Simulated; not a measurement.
**Transmission past a defect: armchair SiC nanoribbon (N = 5, H edges), Stone-Wales bond rotation**

What does the defect do to the conductance?

Program: an electronic-structure code. Level of theory: DFT PBE, plane waves, PAW; relaxation of a wire's period, in the first sound run; inputs show where later runs differ. Results are calculated unless marked as measured.

## 1. Set-up

The cell holds 14 atoms: 5 Si, 5 C and 4 H. Cell: a = 15.660 Å, b = 7.000 Å, c = 5.370 Å, α = 90.0°, β = 90.0°, γ = 90.0°. Vacuum lies along a and b. The structure's axis is c.

## 2. Relaxation of atoms and period

Band widths follow the bond lengths, so the wire is relaxed first. The atoms and the third cell vector are free; the box across stays fixed as vacuum. A Fermi-Dirac smearing is set since the result may be a metal. The pressure printed is a third of the stress's trace over the whole box, vacuum included; only the stress along the axis is relaxed.

The input, input.yaml:

```yaml
crystal:
  lattice:
    - [15.66, 0.0, 0.0]
    - [0.0, 7.0, 0.0]
    - [0.0, 0.0, 5.37]
  atoms:
    - { symbol: Si, position: [0.302027846, 0.5, 0.0] }
    - { symbol: Si, position: [0.500008111, 0.5, 0.0] }
    - { symbol: Si, position: [0.697988376, 0.5, 0.0] }
    - { symbol: C, position: [0.302027846, 0.5, 0.333333333] }
    - { symbol: C, position: [0.500008111, 0.5, 0.333333333] }
    - { symbol: C, position: [0.697988376, 0.5, 0.333333333] }
    - { symbol: H, position: [0.242854974, 0.5, 0.432960894] }
    - { symbol: H, position: [0.757161248, 0.5, 0.432960894] }
    - { symbol: Si, position: [0.401017979, 0.5, 0.5] }
    - { symbol: Si, position: [0.598998243, 0.5, 0.5] }
    - { symbol: C, position: [0.401017979, 0.5, 0.833333333] }
    - { symbol: C, position: [0.598998243, 0.5, 0.833333333] }
    - { symbol: H, position: [0.223499361, 0.5, 0.867783985] }
    - { symbol: H, position: [0.776516861, 0.5, 0.867783985] }
kpoints:
  mp_grid: { grid: [1, 1, 15] }
scf:
  occupations: { method: fermi_dirac, width: 0.05 }
hamiltonian:
  xc: pbe
relax:
  cell: { fix: [a, b, alpha, beta, gamma] }
  max_steps: 60
```

Command:

```
> dft run input.yaml --threads 4 --pin off --max-ram 16384MiB --backend cpu --events-out ev --progress --plain --runs-dir out
```

Numbers of over 12 decimals in the logs are rounded to 6 here.

Log:

```text
Engine: dft, aarch64-unknown-linux-gnu
Pseudopotentials: kind: paw
Pseudopotential: Si, paw, valence charge 4, recommended cutoff 420 eV (normal), Si.paw
Pseudopotential: C, paw, valence charge 4, recommended cutoff 420 eV (normal), C.paw
Pseudopotential: H, paw, valence charge 1, recommended cutoff 420 eV (normal), H.paw
Functional definition: PBE
  parameter kappa = 0.804
  parameter beta = 0.066725
  exchange = pbe_x(kappa = kappa, mu = beta*pi^2/3)
  correlation = pbe_c(beta = beta)
Crystal: 14 atoms, lattice volume = 588.659 Å³
Basis set: ecut = 420 eV, 11459 PW (Γ), exchange–correlation on 216×96×72 points (8 copies of the dense FFT grid, shifted against one another)
Bands: 36, of which v1, the nominal top of the filled ones, is band 22 counted from 1 (21 counted from 0)
Symmetry: 4 space group operations
Space group: Pmm2 (ITA 25), of the structure as read, at distance tolerance 8.4e-5 Å
k-points: 8 of 15 (time reversal used)
Non-local potential: Si, projectors of the file, l = 0: 2, l = 1: 2, l = 2: 2
Non-local potential: C, projectors of the file, l = 0: 2, l = 1: 2, l = 2: 1
Non-local potential: H, projectors of the file, l = 0: 2, l = 1: 1
PAW form: soft (Blöchl's): semilocal exchange-correlation on the pseudo side does not see the compensation charge
PAW one-centre angular grid: Si, 110 points (default); XC on 64 Gauss nodes
PAW one-centre angular grid: C, 110 points (default); XC on 64 Gauss nodes
PAW one-centre angular grid: H, 110 points (default); XC on 64 Gauss nodes
Initial density: superposition of atomic densities (neutral atoms: chi_scale 0, normalization atom), corrected by the library's trained network
Initial wavefunctions: pseudopotential atomic-orbital guess
Functional: x = pbe(κ = 0.804, μ = 0.219515), c = pbe(β = 0.066725)
SCF iter   1: F=—  HF=-4492.993375 eV  |F-HF|=—  |Δ(HF+E_count)|=         —  Δρ=1.92e-3  dr2=3.52e-2  ethr=1.77e-3  ⟨swp⟩=9.4  Hψ=1848  notcnv=0  defer=8
preconditioner: auto → Resta (q_TF=auto, 1.771 Å⁻¹)  ε∞=2.0  [insulator: Δε(μ)=2.092 eV  Ē_g=10.112 eV  σ=0.050 eV  W_gap=1.00  n_scr=56 (ndim 8)  ℏωp=10.2 eV  f_vac=0.586  D(μ)=0.00/eV (n_scr^D=0)  ε∞_Penn≈2.0  vacuum switching on, ρ_ref=7.4e-3 e/Å³]
SCF iter   2: F=—  HF=-4493.002712 eV  |F-HF|=—  |Δ(HF+E_count)|=   9.34e-3  Δρ=1.06e-3  dr2=7.65e-3  ethr=7.99e-5  ⟨swp⟩=2.1  Hψ=510  notcnv=0  defer=56
SCF iter   3: F=—  HF=-4493.007459 eV  |F-HF|=—  |Δ(HF+E_count)|=   4.75e-3  Δρ=4.95e-4  dr2=2.42e-3  ethr=1.74e-5  ⟨swp⟩=2.1  Hψ=453  notcnv=0  defer=56
SCF iter   4: F=—  HF=-4493.008132 eV  |F-HF|=—  |Δ(HF+E_count)|=   6.73e-4  Δρ=1.48e-4  dr2=2.83e-4  ethr=5.50e-6  ⟨swp⟩=2.1  Hψ=440  notcnv=0  defer=56
SCF iter   5: F=—  HF=-4493.008096 eV  |F-HF|=—  |Δ(HF+E_count)|=   3.56e-5  Δρ=5.73e-5  dr2=1.92e-5  ethr=6.43e-7  ⟨swp⟩=2.0  Hψ=362  notcnv=0  defer=56
SCF iter   6: F=—  HF=-4493.008646 eV  |F-HF|=—  |Δ(HF+E_count)|=   5.50e-4  Δρ=2.34e-5  dr2=4.94e-6  ethr=4.37e-8  ⟨swp⟩=2.0  Hψ=460  notcnv=0  defer=56
SCF iter   7: F=—  HF=-4493.008647 eV  |F-HF|=—  |Δ(HF+E_count)|=   6.20e-7  Δρ=5.39e-6  dr2=1.44e-7  ethr=1.12e-8  ⟨swp⟩=2.2  Hψ=397  notcnv=0  defer=56
SCF iter   8: F=-4493.008647 eV  HF=-4493.008647 eV  |F-HF|=1.33e-9  |Δ(HF+E_count)|=   2.43e-7  Δρ=1.90e-6  dr2=2.62e-8  ethr=2.27e-10  ⟨swp⟩=5.0  Hψ=979  notcnv=0
SCF 1 converged in 8 iterations: F = -4493.008647 eV  dr2 = 2.62e-8
  greatest PAW one-centre occupation: 0.652 electrons in one spin orbital (limit 2), on the C atom at site 5 (counted from 0), in its partial waves of l = 0
relax step   1: F+E_penalty+E_count = -4493.00864681 eV  Δ(F+E_penalty+E_count) = +0.000e0 eV  max|allowed force component| = 1.876e0 eV/Å  Δτ_max = 0.0000 Å  P = +0.129 GPa  Ω = 588.659 Å³  fix = [a, b, alpha, beta, gamma]  reactions: a +0.404, b +0.287 GPa  (8 SCF iters, dr2 threshold 1.00e-7 eV, accepted)
Crystal: 14 atoms, lattice volume = 591.511 Å³
Basis set: ecut = 420 eV, 11565 PW (Γ), exchange–correlation on 216×96×72 points (8 copies of the dense FFT grid, shifted against one another)
Initial density: handed on by an earlier stage of this run
Initial wavefunctions: those handed on with the density
iter 1 solved again at ethr=5.86e-5 eV; its pass at ethr=3.10e-3 eV (dr2=2.58e-2 eV) is discarded
SCF iter   1: F=—  HF=-4493.187280 eV  |F-HF|=—  |Δ(HF+E_count)|=         —  Δρ=2.52e-3  dr2=2.58e-2  ethr=5.86e-5  ⟨swp⟩=3.4  Hψ=1571  notcnv=0
preconditioner: auto → Resta (q_TF=auto, 1.769 Å⁻¹)  ε∞=2.0  [insulator: Δε(μ)=2.143 eV  Ē_g=10.097 eV  σ=0.050 eV  W_gap=1.00  n_scr=56 (ndim 8)  ℏωp=10.1 eV  f_vac=0.589  D(μ)=0.00/eV (n_scr^D=0)  ε∞_Penn≈2.0  vacuum switching on, ρ_ref=7.4e-3 e/Å³]
SCF iter   2: F=—  HF=-4493.182135 eV  |F-HF|=—  |Δ(HF+E_count)|=   5.14e-3  Δρ=1.13e-3  dr2=4.97e-3  ethr=5.86e-5  ⟨swp⟩=2.6  Hψ=451  notcnv=0
SCF iter   3: F=—  HF=-4493.181756 eV  |F-HF|=—  |Δ(HF+E_count)|=   3.79e-4  Δρ=4.12e-4  dr2=1.33e-3  ethr=1.13e-5  ⟨swp⟩=2.5  Hψ=474  notcnv=0
SCF iter   4: F=—  HF=-4493.182101 eV  |F-HF|=—  |Δ(HF+E_count)|=   3.45e-4  Δρ=1.06e-4  dr2=8.55e-5  ethr=3.02e-6  ⟨swp⟩=2.0  Hψ=433  notcnv=0
SCF iter   5: F=—  HF=-4493.182101 eV  |F-HF|=—  |Δ(HF+E_count)|=   3.77e-7  Δρ=2.97e-5  dr2=5.42e-6  ethr=1.94e-7  ⟨swp⟩=2.5  Hψ=468  notcnv=0
SCF iter   6: F=-4493.182102 eV  HF=-4493.182102 eV  |F-HF|=3.49e-7  |Δ(HF+E_count)|=   1.52e-6  Δρ=1.25e-5  dr2=1.13e-6  ethr=3.18e-9  ⟨swp⟩=5.0  Hψ=973  notcnv=0
SCF 2 converged in 6 iterations: F = -4493.182102 eV  dr2 = 1.13e-6
relax step   2: F+E_penalty+E_count = -4493.18210198 eV  Δ(F+E_penalty+E_count) = -1.735e-1 eV  max|allowed force component| = 7.570e-1 eV/Å  Δτ_max = 0.0482 Å  P = +0.032 GPa  Ω = 591.511 Å³  energy of the carried Pulay correction = -1.109e-3 eV  fix = [a, b, alpha, beta, gamma]  reactions: a +0.140, b +0.278 GPa  (6 SCF iters, dr2 threshold 1.40e-6 eV, accepted)
Crystal: 14 atoms, lattice volume = 592.112 Å³
Basis set: ecut = 420 eV, 11581 PW (Γ), exchange–correlation on 216×96×72 points (8 copies of the dense FFT grid, shifted against one another)
iter 1 solved again at ethr=3.51e-5 eV; its pass at ethr=3.10e-3 eV (dr2=1.55e-2 eV) is discarded
SCF iter   1: F=—  HF=-4493.217028 eV  |F-HF|=—  |Δ(HF+E_count)|=         —  Δρ=1.75e-3  dr2=1.54e-2  ethr=3.51e-5  ⟨swp⟩=3.0  Hψ=1296  notcnv=0
preconditioner: auto → Resta (q_TF=auto, 1.769 Å⁻¹)  ε∞=2.0  [insulator: Δε(μ)=2.211 eV  Ē_g=10.127 eV  σ=0.050 eV  W_gap=1.00  n_scr=56 (ndim 8)  ℏωp=10.1 eV  f_vac=0.589  D(μ)=0.00/eV (n_scr^D=0)  ε∞_Penn≈2.0  vacuum switching on, ρ_ref=7.4e-3 e/Å³]
SCF iter   2: F=—  HF=-4493.213610 eV  |F-HF|=—  |Δ(HF+E_count)|=   3.42e-3  Δρ=7.03e-4  dr2=2.38e-3  ethr=3.50e-5  ⟨swp⟩=2.0  Hψ=410  notcnv=0
SCF iter   3: F=—  HF=-4493.213359 eV  |F-HF|=—  |Δ(HF+E_count)|=   2.51e-4  Δρ=3.46e-4  dr2=6.17e-4  ethr=5.40e-6  ⟨swp⟩=2.1  Hψ=417  notcnv=0
SCF iter   4: F=—  HF=-4493.213856 eV  |F-HF|=—  |Δ(HF+E_count)|=   4.97e-4  Δρ=9.13e-5  dr2=4.24e-5  ethr=1.40e-6  ⟨swp⟩=2.1  Hψ=432  notcnv=0
SCF iter   5: F=—  HF=-4493.213860 eV  |F-HF|=—  |Δ(HF+E_count)|=   4.20e-6  Δρ=2.38e-5  dr2=4.01e-6  ethr=9.64e-8  ⟨swp⟩=2.9  Hψ=513  notcnv=0
SCF iter   6: F=-4493.213860 eV  HF=-4493.213860 eV  |F-HF|=2.77e-8  |Δ(HF+E_count)|=   2.16e-8  Δρ=7.68e-6  dr2=3.55e-7  ethr=3.18e-9  ⟨swp⟩=5.0  Hψ=961  notcnv=0
SCF 3 converged in 6 iterations: F = -4493.213860 eV  dr2 = 3.55e-7
  greatest PAW one-centre occupation: 0.654 electrons in one spin orbital (limit 2), on the C atom at site 3 (counted from 0), in its partial waves of l = 0
relax step   3: F+E_penalty+E_count = -4493.21386047 eV  Δ(F+E_penalty+E_count) = -3.176e-2 eV  max|allowed force component| = 6.136e-2 eV/Å  Δτ_max = 0.0246 Å  P = +0.124 GPa  Ω = 592.112 Å³  energy of the carried Pulay correction = -1.341e-3 eV  fix = [a, b, alpha, beta, gamma]  reactions: a +0.040, b +0.273 GPa  (6 SCF iters, dr2 threshold 1.40e-6 eV, accepted)
[...]
relax step   4: F+E_penalty+E_count = -4493.21409941 eV  Δ(F+E_penalty+E_count) = -2.389e-4 eV  max|allowed force component| = 2.701e-2 eV/Å  Δτ_max = 0.0083 Å  P = +0.073 GPa  Ω = 592.293 Å³  energy of the carried Pulay correction = -1.411e-3 eV  fix = [a, b, alpha, beta, gamma]  reactions: a -0.036, b +0.273 GPa  (5 SCF iters, dr2 threshold 2.35e-7 eV, accepted)
[...]
relax step   5: F+E_penalty+E_count = -4493.21424205 eV  Δ(F+E_penalty+E_count) = -1.426e-4 eV  max|allowed force component| = 2.107e-3 eV/Å  Δτ_max = 0.0043 Å  P = +0.093 GPa  Ω = 592.260 Å³  energy of the carried Pulay correction = -1.398e-3 eV  fix = [a, b, alpha, beta, gamma]  reactions: a +0.005, b +0.273 GPa  (5 SCF iters, dr2 threshold 4.56e-8 eV, accepted)
Basis set: ecut = 420 eV, 11585 PW (Γ), exchange–correlation on 216×96×80 points (8 copies of the dense FFT grid, shifted against one another)
Initial wavefunctions: pseudopotential atomic-orbital guess (no wavefunctions were taken with the density)
iter 1 solved again at ethr=1.89e-6 eV; its pass at ethr=3.10e-3 eV (dr2=8.31e-4 eV) is discarded
SCF iter   1: F=—  HF=-4493.215099 eV  |F-HF|=—  |Δ(HF+E_count)|=         —  Δρ=2.80e-5  dr2=2.74e-7  ethr=1.89e-6  ⟨swp⟩=4.1  Hψ=2586  notcnv=0
eigensolver tolerance schedule: the retry pair's looser diagonalisation over-reported the residual by 3029.71 of it (diagonalisation noise at an unbounded share of the residual, at the tolerance the schedule requests for it); recorded, not acted on — ethr = c·dr2/N_el stays at c = 1.0e-1
preconditioner: auto → Resta (q_TF=auto, 1.769 Å⁻¹)  ε∞=2.0  [insulator: Δε(μ)=2.196 eV  Ē_g=10.122 eV  σ=0.050 eV  W_gap=1.00  n_scr=56 (ndim 8)  ℏωp=10.1 eV  f_vac=0.588  D(μ)=0.00/eV (n_scr^D=0)  ε∞_Penn≈2.0  vacuum switching on, ρ_ref=7.4e-3 e/Å³]
SCF iter   2: F=—  HF=-4493.215563 eV  |F-HF|=—  |Δ(HF+E_count)|=   4.65e-4  Δρ=1.41e-5  dr2=6.35e-8  ethr=6.23e-10  ⟨swp⟩=3.6  Hψ=638  notcnv=0
SCF iter   3: F=—  HF=-4493.215722 eV  |F-HF|=—  |Δ(HF+E_count)|=   1.59e-4  Δρ=2.59e-6  dr2=1.16e-8  ethr=1.44e-10  ⟨swp⟩=2.5  Hψ=468  notcnv=0
SCF iter   4: F=—  HF=-4493.215730 eV  |F-HF|=—  |Δ(HF+E_count)|=   7.76e-6  Δρ=3.89e-7  dr2=1.48e-9  ethr=2.63e-11  ⟨swp⟩=2.0  Hψ=464  notcnv=0
SCF iter   5: F=—  HF=-4493.215730 eV  |F-HF|=—  |Δ(HF+E_count)|=   1.22e-9  Δρ=1.51e-7  dr2=1.61e-10  ethr=3.36e-12  ⟨swp⟩=2.0  Hψ=453  notcnv=0
SCF iter   6: F=-4493.215730 eV  HF=-4493.215730 eV  |F-HF|=9.78e-10  |Δ(HF+E_count)|=   8.77e-9  Δρ=6.93e-8  dr2=4.07e-11  ethr=1.00e-12  ⟨swp⟩=5.0  Hψ=915  notcnv=0
SCF 6 converged in 6 iterations: F = -4493.215730 eV  dr2 = 4.07e-11
relax step   6: F+E_penalty+E_count = -4493.21572980 eV  Δ(F+E_penalty+E_count) = -1.488e-3 eV  max|allowed force component| = 2.462e-3 eV/Å  Δτ_max = 0.0000 Å  P = +0.095 GPa  Ω = 592.260 Å³  fix = [a, b, alpha, beta, gamma]  reactions: a +0.003, b +0.276 GPa  stress off target by 5.28e-3 GPa on what of the cell is left free  SCF on the basis re-selected at this cell (its energy is not comparable with the rows above)  (6 SCF iters)
basis re-selected at this cell: Δ(F+E_penalty+E_count) = -1.488e-3 eV, ΔP = +0.002 GPa vs the last step (what re-selecting the basis moved, of the pressure what is left beyond the Pulay correction that the steps carried, after the strain that the cell walked since its last selection, with what the two solves' SCF thresholds leave and, on support functions, any second-order correction that the steps lacked; it is no measure of the basis error at this ecutwfc). The dense FFT grid was sized anew with the basis: this SCF ran on 108×48×40 points, the steps before it on 108×48×36, so part of this shift can come from that change (see relax.cell in the input reference). [rest of the remark cut]
SCF converged after 6 iterations
Free energy (F): -4493.215730 eV
Harris-Foulkes:  -4493.215730 eV  (|F-HF|=9.78e-10)
Internal energy: -4493.215730 eV  (E = F + TS)
E sigma→0 (E₀):  -4493.215730 eV
Fermi energy:    -1.043055 eV
--- Per-component energies (eV) ---
  E_band       = -343.184805
  E_kinetic    = 708.647221
  E_local      = -5289.217820  (includes V_loc(G=0)·N_el)
  E_nonlocal   = 270.885120
  E_hartree    = 2295.132297
  E_xc         = -550.848833
  E_vxc        = -575.273801  (∫ρ·V_xc dr)
  E_paw        = -3062.518464  (= ΣΔE_a)
  E_vpaw       = -48.485043  (= ΣTr[D̂ρ^β])
  E_aug_tail   = -0.005101  (compensation charges beyond the density's cutoff)
  E_ewald      = 1134.709851
  E_smearing   = -0.000000  (= −TS)
  E_closure    = -0.000000  (closes the sum)
  Σ components = -4493.215730   (vs F -4493.215730, Δ=0.00e0)
--- Forces (eV/Å), atoms counted from 1 ---
  atom   1  Si     0.00161586     0.00000000     0.00113667
  atom   2  Si     0.00000000     0.00000000     0.00044676
  atom   3  Si    -0.00161586     0.00000000     0.00113667
  atom   4  C     -0.00246232     0.00000000     0.00064367
  atom   5  C      0.00000000     0.00000000    -0.00075288
  atom   6  C      0.00246232     0.00000000     0.00064367
  atom   7  H      0.00071101     0.00000000     0.00003123
  atom   8  H     -0.00071101     0.00000000     0.00003123
  atom   9  Si    -0.00013627     0.00000000    -0.00206265
  atom  10  Si     0.00013627     0.00000000    -0.00206265
  atom  11  C     -0.00056263     0.00000000     0.00111232
  atom  12  C      0.00056263     0.00000000     0.00111232
  atom  13  H     -0.00116590     0.00000000    -0.00070683
  atom  14  H      0.00116590     0.00000000    -0.00070683
  max |Σ_I F_I| component: 2.68e-6 eV/Å
--- Stress (GPa, compression-positive) ---
        0.002858       0.000000       0.000000
        0.000000       0.275664       0.000000
        0.000000       0.000000       0.005281
  P = ⅓ Tr σ = 0.0946 GPa (0.946 kbar)
--- Relaxed structure (5 steps of the walk, 5 accepted, 1 SCFs on fresh bases) ---
  F+E_penalty+E_count = -4493.21572980 eV   max|allowed force component| = 2.462e-3 eV/Å   (the final SCF, on the basis selected at the relaxed cell)
  cell:  # Å, volume = 592.2595 Å³
    - [15.66, 0.0, 0.0]
    - [0.0, 7.0, 0.0]
    - [0.0, 0.0, 5.402842]
  atoms:
    - { symbol: Si, position: [0.305840, 0.5, 0.00767606] }
    - { symbol: Si, position: [0.500008111, 0.5, 0.000966042] }
    - { symbol: Si, position: [0.694177, 0.5, 0.00767606] }
    - { symbol: C, position: [0.303636, 0.5, 0.330670] }
    - { symbol: C, position: [0.500008111, 0.5, 0.332718] }
    - { symbol: C, position: [0.696381, 0.5, 0.330670] }
    - { symbol: H, position: [0.242224, 0.5, 0.425996] }
    - { symbol: H, position: [0.757792, 0.5, 0.425996] }
    - { symbol: Si, position: [0.400863, 0.5, 0.499696] }
    - { symbol: Si, position: [0.599153, 0.5, 0.499696] }
    - { symbol: C, position: [0.401598, 0.5, 0.831961] }
    - { symbol: C, position: [0.598418, 0.5, 0.831961] }
    - { symbol: H, position: [0.223021, 0.5, 0.871237] }
    - { symbol: H, position: [0.776995, 0.5, 0.871237] }
```

The job ended after 18 s (4 threads of Arm Neoverse V2, shared host; peak memory 0.85 GiB; 69 s of CPU time).

The steps of the relaxation:

```csv
step,energy less that of the first step (eV),largest force component (eV/Å),pressure (GPa),volume (Å³)
1,0.0000,1.8757,0.13,588.66
2,-0.1735,0.7570,0.03,591.51
3,-0.2052,0.0614,0.12,592.11
4,-0.2055,0.0270,0.07,592.29
5,-0.2056,0.0021,0.09,592.26
6*,-0.2071,0.0025,0.09,592.26
```

Relaxation steps marked * repeat the geometry before them on a plane-wave basis chosen anew for their cell, so energy and pressure can jump there.

Forces are held to the 4 operations that the run works with; a distortion that breaks them can't arise in this run.

```csv
cell as run,before,after,change
c (Å),5.370,5.403,+0.6 %
```

The atoms that moved most (Å, along periodic axes as changes of fractional coordinates times the final cell, across vacuum about the mean position):

```csv
atom,dx,dy,dz,length
Si3,-0.060,0.000,0.041,0.073
Si1,0.060,0.000,0.041,0.073
H7,-0.010,0.000,-0.038,0.039
H8,0.010,0.000,-0.038,0.039
C4,0.025,0.000,-0.014,0.029
C6,-0.025,0.000,-0.014,0.029
H14,0.007,0.000,0.019,0.020
H13,-0.007,0.000,0.019,0.020
```

Numbers from this step:

```
cell length along the wire : 5.403 Å
```

The cell's length comes to 5.403 Å with spin left out.

(Continued in part 2 of 4.)

[Logs are printed without paths, hosts, clocks, repeated set-up lines and the standing remarks that a program may print on its own settings, such as how far it seeks lower states.]

[Hosts, paths, dates, database ids (printed as entryN), source tags and the programs' standing remarks are cut or masked in the printed files.]
